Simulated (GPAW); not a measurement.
Runs of GPAW 26.7.0 on CuO. It takes space group P4_2/mmc (No. 131, tetragonal). The conventional cell has a = 3.422 Å, b = 3.422 Å, c = 4.260 Å, α = 90.00°, β = 90.00°, γ = 90.00°. Cu (site symmetry mmm) is surrounded by 4 O at 2.02 Å. O (site symmetry -4m2) has 4 Cu at 2.02 Å and 2 O at 2.13 Å as nearest neighbours. Measurements of this composition are mostly on another form, of space group No. 15.

```tsv
task	level	U	band path	band points	gap on the mesh (eV)	pressure (GPa)
single point	r2SCAN+U	Cu d U = 3 eV	-	-	none	(a)
single point	r2SCAN+U	Cu d U = 2 eV	-	-	none	-6.2
band structure	r2SCAN	-	GXMGZRAZ,XR,MA	80	-	-6.5
single point	r2SCAN+U	Cu d U = 8 eV	-	-	none	-5.2
single point	r2SCAN+U	Cu d U = 6 eV	-	-	none	(b)
```

Alike in all rows: potentials or basis GPAW PAW data sets (gpaw-data 1.2.1), pw; no spin polarisation; cell as given; k mesh 6 × 6 × 5; cutoff (eV) 800; smearing fermi-dirac 0.05 eV.

**Question.** Fill in the values left out.

**Answer.** (a) -6.1; (b) -5.6.

Caveats: with this Cu data set, volumes or pressures lay over 1.5 % or 2 GPa off other programs in two to four cells of ten; the PAW data sets were made with another functional, which shifts forces and pressure a little; the run has no spin polarisation; U without spin polarisation on a metal has little footing (some runs); semilocal functionals often make such compounds metallic where correlation or magnetic order opens a gap, which also shifts bond lengths (some runs).

A k mesh can miss the band edges.

A gap of «none» marks a metal or a gap under the smearing width.

Not every run made on this cell is shown here.

Run time: one of the runs behind this, the r2SCAN band structure (4 atoms in its input), took 9.4 min (wall time) on one thread of Intel Xeon Platinum 8259CL (Skylake/Cascade Lake). The host was shared, so the time is rough.
